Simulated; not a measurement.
# Dielectric response of LiH (110) films, part 2 of 3

Aim: the electronic and static ε of rocksalt LiH (110) from films of several thicknesses in a field.

Plane-wave DFT, PBE, built-in PAW (set soft_1); PAW set soft_1 (the session's first sound run).

So far. Step 13 (Single point, 16 atoms, units 8, field -0.05 V/Å): The dipole is -0.0304 e·Å, and the gap on the mesh 3.067 eV.

**14. Response with the atoms held, 16 atoms, units 8**

This step: plane-wave DFT, PBE, built-in PAW (set soft_1); response to a field along the normal, atoms held; PAW set soft_1.

Local field over the applied field, running mean. From the potentials at -0.05 and 0.05 V/Å; running mean over 1.442 Å, taken twice. The local field over applied field by z:

| z (Å) | local field over applied field |
| --- | --- |
| 4.5 | 0.999 |
| 5.0 | 0.998 |
| 5.5 | 0.994 |
| 6.0 | 0.983 |
| 6.5 | 0.959 |
| 7.0 | 0.905 |
| 7.5 | 0.802 |
| 8.0 | 0.643 |
| 8.5 | 0.455 |
| 9.0 | 0.297 |
| 9.5 | 0.216 |
| 10.0 | 0.209 |
| 10.5 | 0.235 |
| 11.0 | 0.252 |
| 11.5 | 0.248 |
| 12.0 | 0.234 |
| 12.5 | 0.226 |
| 13.0 | 0.229 |
| 13.5 | 0.236 |
| 14.0 | 0.241 |
| 14.5 | 0.238 |
| 15.0 | 0.230 |
| 15.5 | 0.226 |
| 16.0 | 0.232 |
| 16.5 | 0.246 |
| 17.0 | 0.253 |
| 17.5 | 0.240 |
| 18.0 | 0.213 |
| 18.5 | 0.210 |
| 19.0 | 0.274 |
| 19.5 | 0.420 |
| 20.0 | 0.607 |
| 20.5 | 0.776 |
| 21.0 | 0.889 |
| 21.5 | 0.951 |
| 22.0 | 0.980 |
| 22.5 | 0.992 |
| 23.0 | 0.997 |
| 23.5 | 0.999 |

The induced dipole is that of a conductor 9.33 Å thick.

**15. Relaxation, 24 atoms, units 12**

This step: plane-wave DFT, PBE, built-in PAW (set soft_1); PAW set soft_1.

System of this step: LiH (110), 12 units. The cell holds 24 atoms: 12 Li and 12 H. Cell: a = 2.885 Å, b = 4.080 Å, c = 33.867 Å, α = 90.0°, β = 90.0°, γ = 90.0°. It derives from LiH (rocksalt LiH). Vacuum lies along c.

Input file input.yaml:

```yaml
crystal:
  lattice:
    - [2.88499567, 0.0, 0.0]
    - [0.0, 4.08, 0.0]
    - [0.0, 0.0, 33.8674761698]
  atoms:
    - { symbol: Li, position: [0.5, 0.5, 0.2657416796] }
    - { symbol: H, position: [0.5, 0.0, 0.2657416796] }
    - { symbol: Li, position: [0.0, 0.0, 0.3083341015] }
    - { symbol: H, position: [0.0, 0.5, 0.3083341015] }
    - { symbol: Li, position: [0.5, 0.5, 0.3509265234] }
    - { symbol: H, position: [0.5, 0.0, 0.3509265234] }
    - { symbol: Li, position: [0.0, 0.0, 0.3935189453] }
    - { symbol: H, position: [0.0, 0.5, 0.3935189453] }
    - { symbol: Li, position: [0.5, 0.5, 0.4361113672] }
    - { symbol: H, position: [0.5, 0.0, 0.4361113672] }
    - { symbol: Li, position: [0.0, 0.0, 0.4787037891] }
    - { symbol: H, position: [0.0, 0.5, 0.4787037891] }
    - { symbol: Li, position: [0.5, 0.5, 0.5212962109] }
    - { symbol: H, position: [0.5, 0.0, 0.5212962109] }
    - { symbol: Li, position: [0.0, 0.0, 0.5638886328] }
    - { symbol: H, position: [0.0, 0.5, 0.5638886328] }
    - { symbol: Li, position: [0.5, 0.5, 0.6064810547] }
    - { symbol: H, position: [0.5, 0.0, 0.6064810547] }
    - { symbol: Li, position: [0.0, 0.0, 0.6490734766] }
    - { symbol: H, position: [0.0, 0.5, 0.6490734766] }
    - { symbol: Li, position: [0.5, 0.5, 0.6916658985] }
    - { symbol: H, position: [0.5, 0.0, 0.6916658985] }
    - { symbol: Li, position: [0.0, 0.0, 0.7342583204] }
    - { symbol: H, position: [0.0, 0.5, 0.7342583204] }
kpoints:
  mp_grid: { grid: [10, 6, 1] }
hamiltonian:
  xc: pbe
  pseudopotentials: { kind: paw, paw: { folder: soft_1 } }
scf:
  occupations: { method: fixed }
  convergence: { dr2_threshold: 1.0e-09 }
efield:
  axis: 3
  dipole_correction: true
  ramp_position: 0.97
  ramp_width: 0.06
relax:
  f_tol: 0.003
  max_steps: 100
output:
  write_potential: true
  write_density: true
  volumetric_format: npy
```

On the command line:

```console
dft run input.yaml --threads 4 --pin off --max-ram 8192MiB --backend cpu --events-out ev --progress --plain --runs-dir out
```

Wall time 41 s (4 threads of Arm Neoverse V2, shared host); peak memory 0.85 GiB; 2.7 min of CPU time.

Step by step:

| step | energy less that of the first step (eV) | largest force component (eV/Å) |
| --- | --- | --- |
| 1 | 0.0000 | 0.5209 |
| 2 | -0.1206 | 0.2420 |
| 3 | -0.1551 | 0.0968 |
| 4 | -0.1629 | 0.0199 |
| 5 | -0.1634 | 0.0036 |
| 6 | -0.1634 | 0.0012 |

The run keeps the 4 symmetry operations that it works with, so distortions that break them were not tested.

The atoms that moved most (Å):

| atom | dx | dy | dz | length |
| --- | --- | --- | --- | --- |
| Li1 | 0.000 | 0.000 | 0.318 | 0.318 |
| Li23 | 0.000 | 0.000 | -0.318 | 0.318 |
| H2 | 0.000 | 0.000 | 0.202 | 0.202 |
| H24 | 0.000 | 0.000 | -0.202 | 0.202 |
| Li5 | 0.000 | 0.000 | 0.138 | 0.138 |
| Li19 | 0.000 | 0.000 | -0.138 | 0.138 |
| H6 | 0.000 | 0.000 | 0.109 | 0.109 |
| H20 | 0.000 | 0.000 | -0.109 | 0.109 |

Running mean over 1.442 Å of the planar mean; the ramp of the sawtooth is left out. The electron's electrostatic potential energy less the highest filled level by z:

| z (Å) | electron's electrostatic potential energy less the highest filled level (eV) |
| --- | --- |
| 4 | 4.49 |
| 5 | 4.49 |
| 6 | 4.49 |
| 7 | 4.44 |
| 8 | 3.83 |
| 9 | 0.228 |
| 10 | -1.27 |
| 11 | -0.122 |
| 12 | -0.352 |
| 13 | -0.589 |
| 14 | -0.399 |
| 15 | -0.426 |
| 16 | -0.442 |
| 17 | -0.452 |
| 18 | -0.472 |
| 19 | -0.403 |
| 20 | -0.398 |
| 21 | -0.639 |
| 22 | -0.285 |
| 23 | -0.220 |
| 24 | -1.30 |
| 25 | 0.626 |
| 26 | 4.02 |
| 27 | 4.45 |
| 28 | 4.49 |
| 29 | 4.49 |
| 30 | 4.49 |

The relaxation took 6 steps and lowered the energy by 0.16 eV; the largest force on the free atoms ends at 0.0012 eV/Å.

The gap is 2.96 eV, with the valence edge 4.49 eV and the conduction edge 1.54 eV under the upper vacuum level.

**16. Comparing the runs**

Times are for 4 threads of Arm Neoverse V2, shared host. The series side by side:

| no. | units | gap by band count (eV) | ionisation energy, upper face (eV) | electron affinity, upper face (eV) | time | memory (GiB) |
| --- | --- | --- | --- | --- | --- | --- |
| 1 | 5 | 2.970 | 4.194 | 1.224 | 10 s | 0.47 |
| 2 | 8 | 3.073 | 4.501 | 1.428 | 18 s | 0.63 |
| 3 | 12 | 2.957 | 4.492 | 1.535 | 41 s | 0.85 |

The valence density, planar mean (5) oscillates, so the rows of the table below give means over windows of 1 Å about each position, cut where the curve ends. Its maxima inside the range that stand out by 2 % of the span (Å: e/Å³): 9.2: 0.437, 10.4: 0.448, 11.9: 0.440, 13.4: 0.448, 14.6: 0.437. Its minima: 9.8: 0.129, 11.1: 0.0984, 12.6: 0.0984, 14.0: 0.129.

The runs together. The valence density, planar mean by z; means over each step:

| z (Å) | 5 (e/Å³) | 8 (e/Å³) | 12 (e/Å³) |
| --- | --- | --- | --- |
| 5 | 1.2e-5 | 1.1e-5 | 9.1e-6 |
| 6 | 1.6e-4 | 1.4e-4 | 1.2e-4 |
| 7 | 0.00197 | 0.00176 | 0.00153 |
| 8 | 0.0224 | 0.0201 | 0.0175 |
| 9 | 0.264 | 0.253 | 0.235 |
| 10 | 0.260 | 0.262 | 0.259 |
| 11 | 0.176 | 0.177 | 0.192 |
| 12 | 0.282 | 0.288 | 0.288 |
| 13 | 0.239 | 0.256 | 0.243 |
| 14 | 0.244 | 0.173 | 0.181 |
| 15 | 0.194 | 0.273 | 0.278 |
| 16 | 0.0130 | 0.284 | 0.274 |
| 17 | 0.00109 | 0.157 | 0.180 |
| 18 | 8.8e-5 | 0.275 | 0.246 |
| 19 | 6.8e-6 | 0.271 | 0.289 |
| 20 | 5.3e-7 | 0.0254 | 0.208 |
| 21 | 0 | 0.00219 | 0.214 |
| 22 | 0 | 1.8e-4 | 0.278 |
| 23 | 0 | 1.4e-5 | 0.231 |

**17. Single point on the relaxed film, 24 atoms, units 12**

Input file input.yaml:

```yaml
crystal:
  lattice:
    - [2.88499567, 0.0, 0.0]
    - [0.0, 4.08, 0.0]
    - [0.0, 0.0, 33.8674761698]
  atoms:
    - { symbol: Li, position: [0.5, 0.5, 0.2751276858] }
    - { symbol: H, position: [0.5, 0.0, 0.2717164839] }
    - { symbol: Li, position: [0.0, 0.0, 0.3091326988] }
    - { symbol: H, position: [0.0, 0.5, 0.3109647473] }
    - { symbol: Li, position: [0.5, 0.5, 0.3549870097] }
    - { symbol: H, position: [0.5, 0.0, 0.3541581559] }
    - { symbol: Li, position: [0.0, 0.0, 0.3950711204] }
    - { symbol: H, position: [0.0, 0.5, 0.395450067] }
    - { symbol: Li, position: [0.5, 0.5, 0.4376137103] }
    - { symbol: H, position: [0.5, 0.0, 0.4374332629] }
    - { symbol: Li, position: [0.0, 0.0, 0.478981953] }
    - { symbol: H, position: [0.0, 0.5, 0.4790832868] }
    - { symbol: Li, position: [0.5, 0.5, 0.521018046] }
    - { symbol: H, position: [0.5, 0.0, 0.520916711] }
    - { symbol: Li, position: [0.0, 0.0, 0.5623862884] }
    - { symbol: H, position: [0.0, 0.5, 0.5625667339] }
    - { symbol: Li, position: [0.5, 0.5, 0.6049288777] }
    - { symbol: H, position: [0.5, 0.0, 0.6045499297] }
    - { symbol: Li, position: [0.0, 0.0, 0.6450129912] }
    - { symbol: H, position: [0.0, 0.5, 0.6458418443] }
    - { symbol: Li, position: [0.5, 0.5, 0.6908673036] }
    - { symbol: H, position: [0.5, 0.0, 0.6890352569] }
    - { symbol: Li, position: [0.0, 0.0, 0.7248723163] }
    - { symbol: H, position: [0.0, 0.5, 0.7282835189] }
kpoints:
  mp_grid: { grid: [10, 6, 1] }
hamiltonian:
  xc: pbe
  pseudopotentials: { kind: paw, paw: { folder: soft_1 } }
scf:
  occupations: { method: fixed }
  convergence: { dr2_threshold: 1.0e-09 }
efield:
  axis: 3
  dipole_correction: true
  ramp_position: 0.97
  ramp_width: 0.06
output:
  eigenvalues: true
  dos: { projected: true, e_range: [-7, 7] }
  write_potential: true
  write_density: true
  volumetric_format: npy
checkpoint:
  write: end12.run
  compress: false
  write_wavefunctions: false
```

Elapsed: 20 s, on 4 threads; peak memory 0.97 GiB.

Running mean over 1.442 Å of the planar mean; the ramp of the sawtooth is left out. The electron's electrostatic potential energy less the highest filled level by z:

z (Å), electron's electrostatic potential energy less the highest filled level (eV) and a bar from the least value:
```
        4       4.49 ##############################
        5       4.49 ##############################
        6       4.49 ##############################
        7       4.44 ##############################
        8       3.83 ###########################
        9       0.23 ########
       10      -1.27 
       11      -0.12 ######
       12      -0.35 #####
       13      -0.59 ####
       14      -0.40 #####
       15      -0.43 #####
       16      -0.44 ####
       17      -0.45 ####
       18      -0.47 ####
       19      -0.40 #####
       20      -0.40 #####
       21      -0.64 ###
       22      -0.28 #####
       23      -0.22 ######
       24      -1.30 
       25       0.63 ##########
       26       4.02 ############################
       27       4.45 ##############################
       28       4.49 ##############################
       29       4.49 ##############################
       30       4.49 ##############################
```

The gap is 2.96 eV, with the valence edge 4.49 eV and the conduction edge 1.54 eV under the upper vacuum level.

**18. Atoms held, 24 atoms, units 12, field 0.05 V/Å**

Edit input.yaml of step 17 so:

```diff
@@ -37,3 +37,3 @@
   occupations: { method: fixed }
-  convergence: { dr2_threshold: 1.0e-09 }
+  convergence: { dr2_threshold: 1.0e-10 }
 efield:
@@ -43,5 +43,4 @@
   ramp_width: 0.06
+  amplitude: 0.05
 output:
-  eigenvalues: true
-  dos: { projected: true, e_range: [-7, 7] }
   write_potential: true
@@ -49,5 +48 @@
   volumetric_format: npy
-checkpoint:
-  write: end12.run
-  compress: false
-  write_wavefunctions: false
```

Run time: 15 s. Hardware: 4 threads; peak memory 0.96 GiB; 58 s of CPU time.

The dipole is 0.0445 e·Å, and the gap on the mesh 2.895 eV.

**19. Single point, 24 atoms, units 12, field -0.05 V/Å**

Edit input.yaml of step 18 so:

```diff
@@ -43,3 +43,3 @@
   ramp_width: 0.06
-  amplitude: 0.05
+  amplitude: -0.05
 output:
```

It took 16 s on 4 threads; peak memory 0.95 GiB.

The dipole is -0.0445 e·Å, and the gap on the mesh 2.895 eV.

**20. Response with the atoms held, 24 atoms, units 12**

This step: plane-wave DFT, PBE, built-in PAW (set soft_1); response to a field along the normal, atoms held; PAW set soft_1.

Local field over the applied field, running mean. From the potentials at -0.05 and 0.05 V/Å; running mean over 1.442 Å, taken twice. Local field over applied field against z:

z (Å), local field over applied field and a bar from the least value:
```
        5      0.998 ##############################
        6      0.985 #############################
        7      0.913 ###########################
        8      0.663 #################
        9      0.311 ####
       10      0.207 
       11      0.251 ##
       12      0.236 #
       13      0.229 #
       14      0.237 #
       15      0.232 #
       16      0.232 #
       17      0.234 #
       18      0.232 #
       19      0.233 #
       20      0.237 #
       21      0.228 #
       22      0.239 #
       23      0.248 ##
       24      0.205 
       25      0.349 #####
       26      0.709 ###################
       27      0.930 ###########################
       28      0.988 ##############################
       29      0.998 ##############################
```

The induced dipole is that of a conductor 13.68 Å thick.

**21. Field on, atoms free, 24 atoms, units 12, field 0.05 V/Å**

This step: plane-wave DFT, PBE, built-in PAW (set soft_1); PAW set soft_1.

The same pair of relaxations in the field for this thickness.

Edit input.yaml of step 19 so:

```diff
@@ -43,3 +43,6 @@
   ramp_width: 0.06
-  amplitude: -0.05
+  amplitude: 0.05
+relax:
+  f_tol: 0.0006
+  max_steps: 70
 output:
```

It took 29 s on 4 threads; peak memory 0.84 GiB; 1.9 min of CPU time.

No atom moved by 0.005 Å in the relaxation.

The relaxation took 4 steps and lowered the energy by 2.6e-4 eV; the largest force on the free atoms ends at 1.8e-4 eV/Å.

The dipole is 0.0547 e·Å, and the gap on the mesh 2.943 eV.

**22. Relaxing in the field, 24 atoms, units 12, field -0.05 V/Å**

Edit input.yaml of step 21 so:

```diff
@@ -43,3 +43,3 @@
   ramp_width: 0.06
-  amplitude: 0.05
+  amplitude: -0.05
 relax:
```

The job ended after 33 s (4 threads; peak memory 0.83 GiB).

Hardly anything moved in the relaxation; the energy changed by under 0.2 meV an atom.

The relaxation took 5 steps and lowered the energy by 2.6e-4 eV; the largest force on the free atoms ends at 1.2e-4 eV/Å.

The dipole is -0.0547 e·Å, and the gap on the mesh 2.943 eV.

**23. Response with the atoms relaxed, 24 atoms, units 12**

This step: plane-wave DFT, PBE, built-in PAW (set soft_1); response to a field along the normal, atoms relaxed; PAW set soft_1.

Numbers from this step:

```
equivalent conductor thickness p/(ε₀AE) : 16.82 Å
inner field over outer field            : 0.07524
local ε in the middle                   : 13.29
```

Local field over the applied field, running mean. From the potentials at -0.05 and 0.05 V/Å; running mean over 1.442 Å, taken twice. Local field over applied field against z:

| z (Å) | local field over applied field |
| --- | --- |
| 5 | 0.998 |
| 6 | 0.986 |
| 7 | 0.912 |
| 8 | 0.606 |
| 9 | 0.0354 |
| 10 | -0.00516 |
| 11 | 0.201 |
| 12 | 0.0246 |
| 13 | 0.0592 |
| 14 | 0.0985 |
| 15 | 0.0538 |
| 16 | 0.0614 |
| 17 | 0.0788 |
| 18 | 0.0648 |
| 19 | 0.0509 |
| 20 | 0.105 |
| 21 | 0.0471 |
| 22 | 0.0386 |
| 23 | 0.198 |
| 24 | -0.0522 |
| 25 | 0.0913 |
| 26 | 0.667 |
| 27 | 0.931 |
| 28 | 0.989 |
| 29 | 0.999 |

The induced dipole is that of a conductor 16.82 Å thick.

**24. Electronic ε from the series**

This step: plane-wave DFT, PBE, built-in PAW (set soft_1); permittivity from the thickness series, atoms held; PAW set soft_1.

Each added layer adds t(1 − 1/ε) to the dipole term, so the slope against thickness gives ε without a choice of where the film ends.

Numbers from this step:

| Property | Result |
| --- | --- |
| slope | 0.7638 |
| intercept of the fit | 1.860 Å |
| ε of the interior | 4.234 |

Table of equivalent conductor thickness by distance between the outer atoms:

| distance between the outer atoms (Å) | equivalent conductor thickness (Å) |
| --- | --- |
| 5.57 | 6.12 |
| 9.81 | 9.33 |
| 15.46 | 13.7 |

By hand, from the thinnest and the thickest film: slope = (13.678 − 6.123) / (15.463 − 5.568) = 0.764, so ε = 1/(1 − 0.764) = 4.23.

**25. Static ε from the series**

This step: plane-wave DFT, PBE, built-in PAW (set soft_1); permittivity from the thickness series, atoms relaxed; PAW set soft_1.

The same fit for the relaxed films. The nearer its slope lies to 1, the more ε hangs on small errors.

Numbers from this step:

- slope: 0.9225
- intercept of the fit: 2.560 Å
- ε of the interior: 12.90

Equivalent conductor thickness against distance between the outer atoms:

| distance between the outer atoms (Å) | equivalent conductor thickness (Å) |
| --- | --- |
| 5.57 | 7.70 |
| 15.46 | 16.8 |

By hand, from the thinnest and the thickest film: slope = (16.824 − 7.697) / (15.463 − 5.569) = 0.922, so ε = 1/(1 − 0.922) = 12.9. One nm of such a film has the capacitance of 3.9/12.9 = 0.30 nm of SiO₂ (its equivalent oxide thickness).

**26. The bulk crystal**

This step: plane-wave DFT, PBE, built-in PAW (set soft_1); PAW set soft_1.

System of this step: rocksalt LiH. The structure is cubic, space group Fm-3m (No. 225). Conventional cell: a = 4.080 Å, b = 4.080 Å, c = 4.080 Å, α = 90.00°, β = 90.00°, γ = 90.00°. Li has 6 H at 2.04 Å nearest. Nearest to H lie 6 Li at 2.04 Å. Farther neighbours are not listed.

Band edges are better read in the bulk than in a thin slab, where confinement and surface states shift them. The bulk run gives them against its mean potential.

Input file input.yaml:

```yaml
crystal:
  lattice:
    - [0.0, 2.04, 2.04]
    - [2.04, 0.0, 2.04]
    - [2.04, 2.04, 0.0]
  atoms:
    - { symbol: Li, position: [0.0, 0.0, 0.0] }
    - { symbol: H, position: [0.5, 0.5, 0.5] }
kpoints:
  mp_grid: { grid: [12, 12, 12] }
  band_path: { path: [VBM, CBM], npoints: 1 }
hamiltonian:
  xc: pbe
  pseudopotentials: { kind: paw, paw: { folder: soft_1 } }
scf:
  occupations: { method: fixed }
  convergence: { dr2_threshold: 1.0e-09 }
output:
  eigenvalues: true
checkpoint:
  write: bulk.run
  compress: false
  write_wavefunctions: false
```

Elapsed: 0.54 s, on 4 threads; peak memory 0.23 GiB; 1.2 s of CPU time.

This step gave:

* gap on the k-mesh: 3.022 eV
* gap along the path: 3.022 eV
* smallest direct gap along the path: 3.022 eV
* gap, the smaller of path and mesh: 3.022 eV

The gap is 3.02 eV.

(Part 2 of 3 ends here.)

[Logs are printed without paths, hosts, clocks, repeated set-up lines and the standing remarks that a program may print on its own settings, such as how far it seeks lower states.]

[Hosts, paths, dates, database ids (printed as entryN), source tags and the programs' standing remarks are cut or masked in the printed files.]

[Maps of the electrostatic potential energy from the program leave out the sawtooth potential of an applied field or a dipole correction, so their vacuum need not be flat; planar profiles and work functions include it.]
